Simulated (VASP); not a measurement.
**A VASP 6.6.1 single-point calculation on BaF$_{2}$**

INCAR

```
EDIFF = 1E-7
LASPH = .TRUE.
LREAL = .FALSE.
NSW = 0
ISIF = 2
IBRION = -1
SIGMA = 0.02
LWAVE = .FALSE.
GGA = PE
PREC = Accurate
LCHARG = .FALSE.
NBANDS = 19
NELM = 54
ISMEAR = -1
ENCUT = 520
```

KPOINTS

```
KPOINTS created by Atomic Simulation Environment
0
Gamma
8 8 8
0 0 0
```

POSCAR

```
Ba F
 1.0000000000000000
     0.0000000000000000    3.1126495907999998    3.0829897821999999
     3.1126495907999998    0.0000000000000000    3.0829897821999999
     3.1126495907999998    3.1126495907999998    0.0000000000000000
 Ba  F
   1   2
Cartesian
  0.0000000000000000  0.0000000000000000  0.0000000000000000
  1.5563247953999997  1.5563247953999997  1.5414948910999999
  4.6689743861999986  4.6689743861999986  4.6244846732999996
```

The recommended PBE PAW datasets give the neutral cell 24 valence electrons.

Command

```
mpirun -np 1 vasp_std
```

Q: Predict the outcome of this run.

A: It converged. Results: gap between bands v and c on the k mesh 6.74 eV; least direct gap on the k mesh 6.81 eV; pressure 2.2 GPa. Band v is the last that the valence electrons fill when counted band by band, and c is the next.

OSZICAR

```
N       E                     dE             d eps       ncg     rms          rms(c)
DAV:   1     0.147169413869E+03    0.14717E+03   -0.13000E+04  2250   0.118E+03
DAV:   2    -0.115568251905E+02   -0.15873E+03   -0.15317E+03  2810   0.263E+02
DAV:   3    -0.187611037874E+02   -0.72043E+01   -0.71750E+01  2807   0.568E+01
DAV:   4    -0.188776182419E+02   -0.11651E+00   -0.11637E+00  2750   0.693E+00
DAV:   5    -0.188807928081E+02   -0.31746E-02   -0.31744E-02  2647   0.876E-01    0.856E+00
DAV:   6    -0.170905276322E+02    0.17903E+01   -0.75932E+00  2353   0.213E+01    0.421E+00
DAV:   7    -0.170836582724E+02    0.68694E-02   -0.27565E-01  2493   0.402E+00    0.219E+00
DAV:   8    -0.171014548840E+02   -0.17797E-01   -0.62579E-02  2306   0.264E+00    0.302E-01
DAV:   9    -0.171076279112E+02   -0.61730E-02   -0.10939E-02  2452   0.730E-01    0.138E-01
DAV:  10    -0.171106255918E+02   -0.29977E-02   -0.31747E-03  2344   0.367E-01    0.374E-02
DAV:  11    -0.171106157148E+02    0.98769E-05   -0.16313E-04  2607   0.100E-01    0.197E-02
DAV:  12    -0.171106377698E+02   -0.22055E-04   -0.45994E-05  2332   0.464E-02    0.337E-03
DAV:  13    -0.171106381862E+02   -0.41641E-06   -0.46030E-07  2563   0.546E-03    0.174E-03
DAV:  14    -0.171106388267E+02   -0.64053E-06   -0.34262E-07  2374   0.438E-03    0.527E-04
DAV:  15    -0.171106388125E+02    0.14245E-07   -0.20560E-08  1988   0.120E-03
   1 F= -.17110639E+02 E0= -.17110639E+02  d E =-.979751E-13
```

Standard output (part)

```
POSCAR found type information on POSCAR BaF
 POSCAR found :  2 types and       3 ions
 LDA part: xc-table for (Slater+PW92), standard interpolation
 POSCAR, INCAR and KPOINTS ok, starting setup
 WAVECAR not read
 entering main loop
```

On sound settings PBE gives a gap of 6.74 eV on its mesh and a pressure of 2.2 GPa for the intended cell.

The VASP run behind this (3 atoms in its input) took 67 s (wall time) on one MPI rank of Intel Xeon Platinum 8488C. The host was shared, so the time is rough.
